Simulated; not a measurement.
**Nb (Nb (111), 5 layers): a single-point run**

Wanted: a converged single-point run for Nb (Nb (111), 5 layers), and a check of what comes out. The structure is shown as the input types it.

Computed with an electronic-structure code (DFT, LDA, PAW with the program's default frozen-core files, scalar-relativistic, unless a step's input says otherwise).

### Step 1. Starting point

Symmetry: P-3m1, No. 164, trigonal system. The conventional cell has a = 4.595 Å, b = 4.595 Å, c = 19.752 Å, α = 90.00°, β = 90.00°, γ = 120.00°. Nb (site symmetry 3m) has 4 Nb at 2.81 Å as nearest neighbours. Nb (site symmetry 3m) is surrounded by 7 Nb at 2.81 Å. Nb (site symmetry -3m) is surrounded by 6 Nb at 2.81 Å.

Coordinates:

```cif
data_structure
_symmetry_space_group_name_H-M 'P-3m1'
_symmetry_Int_Tables_number 164
_cell_length_a 4.5947
_cell_length_b 4.5947
_cell_length_c 19.7515
_cell_angle_alpha 90.000
_cell_angle_beta 90.000
_cell_angle_gamma 120.000
_cell_volume 361.11
loop_
_atom_site_label
_atom_site_type_symbol
_atom_site_symmetry_multiplicity
_atom_site_Wyckoff_symbol
_atom_site_fract_x
_atom_site_fract_y
_atom_site_fract_z
_atom_site_occupancy
Nb1 Nb 2 d 0.33333 0.66667 0.40503 1
Nb2 Nb 2 d 0.66667 0.33333 0.45252 1
Nb3 Nb 1 b 0.00000 0.00000 0.50000 1
```

### Step 2. The calculation

File input.yaml:

```yaml
crystal:
  lattice:
    - [4.5946883331, 0.0, 0.0]
    - [-2.2973441665, 3.9791168189, 0.0]
    - [0.0, 0.0, 19.7515]
  atoms:
    - { symbol: Nb, position: [0.833333333, 0.166666667, 0.4050313315] }
    - { symbol: Nb, position: [0.166666667, 0.833333333, 0.4525156656] }
    - { symbol: Nb, position: [0.5, 0.5, 0.5] }
    - { symbol: Nb, position: [0.833333333, 0.166666667, 0.5474843344] }
    - { symbol: Nb, position: [0.166666667, 0.833333333, 0.5949686685] }
kpoints:
  mp_grid: { grid: [8, 8, 1] }
scf:
  occupations: { method: fermi_dirac, width: 0.1 }
  max_iter: 100
hamiltonian:
  xc: lda
  pseudopotentials: { kind: paw }
output:
  forces: true
  stress: true
  eigenvalues: true
  populations: true
efield:
  axis: 3
  amplitude: 0
  dipole_correction: true
basis:
  ecutwfc: "80 eV"
```

Launch:

```bash
dft run input.yaml --threads 2 --pin off --max-ram 4096MiB --backend cpu --events-out ev --progress --plain --runs-dir out
```

Q: Will this input give a usable result? If not, why, and what should change?

The program finished normally, with warnings (cutoff below recommended, vacuum below fermi, vacuum density over bound). It gives a largest force of 4.3 eV/Å, which is large; a structure far from rest gives such values too, whatever the setting.

The suspect setting: basis.ecutwfc is 80 eV. The cutoff lies far under what these potentials need. The potentials' recommended cutoff is 420 eV.

To check: delete basis.ecutwfc (the default then holds).

Time and hardware: of two timed runs behind this (inputs of 5 atoms), the shorter took 1.3 s of wall time and the longer 8.5 s, on 2 threads of Arm Neoverse V2. The hosts were shared with other jobs. The program was a development build.
